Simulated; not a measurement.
input.yaml

```yaml
crystal:
  lattice:
    - [3.7922186075, 0.0, 0.0]
    - [-1.8961093037, 3.2841576508, 0.0]
    - [0.0, 0.0, 12.9496850556]
  atoms:
    - { symbol: Nd, position: [1.0, 1.0, 0.0], spin: 3.946 }
    - { symbol: Nd, position: [1.0, 1.0, 0.5], spin: 3.946 }
    - { symbol: Nd, position: [0.3333333333, 0.6666666667, 0.75], spin: -3.856 }
    - { symbol: Nd, position: [0.6666666667, 0.3333333333, 0.25], spin: -3.856 }
hamiltonian:
  xc: r2scan
  pseudopotentials:
    kind: paw
    paw:
      Nd: "pseudopotentials/Nd.paw"
basis:
  ecutwfc: 500
  fft_grid_basis: typed
kpoints:
  mp_grid: { grid: [13, 13, 4], shift: [0, 0, 0] }
magnetization:
  spin_polarized: true
scf:
  occupations: { method: fermi_dirac, width: 0.05 }
output:
  stress: true
```

Output

```
band count auto-derived: 59 (N_el = 56.0; filled up to band 28; 43 by the electrons, moments and atoms)
Engine: dft, x86_64-unknown-linux-gnu
Pseudopotentials: kind: paw
Pseudopotential: Nd, paw, valence charge 14, recommended cutoff 500 eV (meta_gga) 
Functional definition: r2SCAN
  parameter k0 = 0.174
  parameter k1 = 0.065
  parameter a1 = 4.9479
  exchange = r2scan_x(k0 = k0, k1 = k1, a1 = a1)
  correlation = r2scan_c
Crystal: 4 atoms, lattice volume = 161.279 Å³
Basis set: ecut = 500 eV, 4055 PW (Γ), exchange–correlation on 120×120×384 points (64 copies of the dense FFT grid, shifted against one another)
Bands: 59, of which v1, the nominal top of the filled ones, is band 28 counted from 1 (27 counted from 0)
Symmetry: 24 space group operations
Space group: P63/mmc (ITA 194), of the structure as read, at distance tolerance 5.4e-5 Å
Magnetic group: BNS 194.263 (UNI 1493), of the structure as read, at distance tolerance 5.4e-5 Å
k-points: 63 of 676
Non-local potential: Nd, projectors of the file, l = 0: 3, l = 1: 2, l = 2: 2, l = 3: 3
PAW form: soft (Blöchl's): semilocal exchange-correlation on the pseudo side does not see the compensation charge
PAW frozen core: Nd, regenerated for the run's functional (the file was generated under x = pbe(κ = 0.804, μ = 0.2195149727645171), c = pbe(β = 0.06672455060314922))
PAW one-centre angular grid: Nd, 2702 points (default); XC on 224 Gauss nodes
Initial density: superposition of atomic densities (chi_scale 0.1, normalization cell)
Starting moments: Σ|m| = 15.604 μB on 4 of 4 sites
Initial wavefunctions: pseudopotential atomic-orbital guess
Functional: x = r2scan, c = r2scan; τ floored in thin density (d = 2e-4 eV/Å³)
iter 1 solved again at ethr=9.25e-5 eV; its pass at ethr=3.10e-3 eV (dr2=5.18e-2 eV) is discarded
SCF iter   1: F=—  HF=-29369.757124 eV  |F-HF|=—  |Δ(HF+E_count)|=         —  Δρ=5.01e-2 (↑5.00e-2 ↓5.01e-2)  dr2=6.04e-2  dr2_τ=7.07e-3  dr2_m=3.68e0  M=0.063 μB ∫|m|=15.219 μB  β_m=0.37  ethr=9.25e-5  ⟨swp⟩=4.4  Hψ=40934  notcnv=0
Mixer restart at iter 1: flushing history
spin=Collinear: Kerker preconditioning applied to the charge; magnetization (m = ρ↑ − ρ↓) channel mixes plain (no charge-response kernel on spin).
SCF iter   2: F=—  HF=-29372.081117 eV  |F-HF|=—  |Δ(HF+E_count)|=         —  Δρ=3.53e-2 (↑3.50e-2 ↓3.53e-2)  dr2=8.81e-2  dr2_τ=1.04e-1  dr2_m=1.73e0  M=0.051 μB ∫|m|=15.435 μB  β_m=0.39  ethr=9.25e-5  ⟨swp⟩=3.7  Hψ=16564  notcnv=0  defer=1585
Mixer restart at iter 2: flushing history
SCF iter   3: F=—  HF=-29375.143236 eV  |F-HF|=—  |Δ(HF+E_count)|=         —  Δρ=2.61e-2 (↑2.61e-2 ↓2.59e-2)  dr2=1.42e-1  dr2_τ=3.80e-2  dr2_m=8.44e-1  M=-0.023 μB ∫|m|=15.577 μB  β_m=0.30  ethr=9.25e-5  ⟨swp⟩=3.0  Hψ=14787  notcnv=0  defer=1662
Mixer restart at iter 3: flushing history
SCF iter   4: F=—  HF=-29377.245942 eV  |F-HF|=—  |Δ(HF+E_count)|=    2.10e0  Δρ=2.09e-2 (↑2.09e-2 ↓2.07e-2)  dr2=1.49e-1  dr2_τ=2.11e-2  dr2_m=5.23e-1  M=-0.076 μB ∫|m|=15.660 μB  β_m=0.30  ethr=9.25e-5  ⟨swp⟩=2.4  Hψ=13444  notcnv=0  defer=1690  κ⁻¹=1.0e0(r=1)
SCF iter   5: F=—  HF=-29379.859363 eV  |F-HF|=—  |Δ(HF+E_count)|=    2.61e0  Δρ=8.06e-3 (↑8.06e-3 ↓7.41e-3)  dr2=1.14e-1  dr2_τ=3.11e-3  dr2_m=5.28e-2  M=-0.135 μB ∫|m|=15.969 μB  β_m=1.00  ethr=9.25e-5  ⟨swp⟩=4.3  Hψ=18102  notcnv=0  defer=1657  κ⁻¹=3.5e-2(r=2)
SCF iter   6: F=—  HF=-29380.550868 eV  |F-HF|=—  |Δ(HF+E_count)|=         —  Δρ=8.61e-3 (↑8.61e-3 ↓4.22e-3)  dr2=1.04e-1  dr2_τ=1.82e-3  dr2_m=2.57e-2  M=-0.110 μB ∫|m|=16.291 μB  β_m=1.00  ethr=9.25e-5  ⟨swp⟩=3.0  Hψ=14775  notcnv=0  defer=1776  κ⁻¹=3.5e-2(r=2)
SCF iter   7: F=—  HF=-29380.307833 eV  |F-HF|=—  |Δ(HF+E_count)|=   2.43e-1  Δρ=4.64e-3 (↑4.64e-3 ↓4.53e-3)  dr2=6.31e-2  dr2_τ=6.13e-4  dr2_m=1.37e-2  M=-0.113 μB ∫|m|=16.569 μB  β_m=1.00  ethr=8.93e-5  ⟨swp⟩=3.2  Hψ=14496  notcnv=0  defer=2155  κ⁻¹=3.5e-2(r=2)
SCF iter   8: F=—  HF=-29380.401366 eV  |F-HF|=—  |Δ(HF+E_count)|=   9.35e-2  Δρ=3.22e-3 (↑3.22e-3 ↓2.94e-3)  dr2=3.22e-2  dr2_τ=3.93e-4  dr2_m=5.71e-3  M=-0.087 μB ∫|m|=16.750 μB  β_m=0.57  ethr=8.93e-5  ⟨swp⟩=2.9  Hψ=12483  notcnv=0  defer=2301  κ⁻¹=1.3e-2(r=3)
SCF iter   9: F=—  HF=-29380.465991 eV  |F-HF|=—  |Δ(HF+E_count)|=   6.46e-2  Δρ=2.09e-3 (↑2.09e-3 ↓1.82e-3)  dr2=1.10e-2  dr2_τ=1.40e-4  dr2_m=2.90e-3  M=-0.037 μB ∫|m|=16.943 μB  β_m=0.30  ethr=5.76e-5  ⟨swp⟩=2.8  Hψ=13087  notcnv=0  defer=2301  κ⁻¹=1.9e-3(r=4)
SCF iter  10: F=—  HF=-29380.509350 eV  |F-HF|=—  |Δ(HF+E_count)|=   4.34e-2  Δρ=8.24e-4 (↑8.24e-4 ↓6.85e-4)  dr2=2.56e-3  dr2_τ=2.01e-5  dr2_m=2.55e-4  M=0.065 μB ∫|m|=17.171 μB  β_m=0.30  ethr=1.97e-5  ⟨swp⟩=3.2  Hψ=15693  notcnv=0  defer=2326  κ⁻¹=3.8e-4(r=5)
SCF iter  11: F=—  HF=-29380.512063 eV  |F-HF|=—  |Δ(HF+E_count)|=   2.71e-3  Δρ=8.18e-4 (↑8.18e-4 ↓7.07e-4)  dr2=1.47e-3  dr2_τ=1.34e-5  dr2_m=4.33e-4  M=0.130 μB ∫|m|=17.242 μB  β_m=0.37  ethr=4.58e-6  ⟨swp⟩=2.4  Hψ=12881  notcnv=0  defer=2390  κ⁻¹=2.2e-4(r=6)
SCF iter  12: F=—  HF=-29380.518162 eV  |F-HF|=—  |Δ(HF+E_count)|=   6.10e-3  Δρ=3.90e-4 (↑3.60e-4 ↓3.90e-4)  dr2=2.71e-4  dr2_τ=3.24e-6  dr2_m=1.63e-4  M=0.241 μB ∫|m|=17.268 μB  β_m=0.66  ethr=2.63e-6  ⟨swp⟩=2.0  Hψ=12322  notcnv=0  defer=2391  κ⁻¹=8.0e-5(r=7)
```

The run was cut off at its time limit.

The f occupation was not exhaustively searched.

The r2SCAN equation of state behind this (4 atoms in its input) was stopped at its time limit after 11 min of wall time on 4 threads (processor not recorded). The program was a development build.
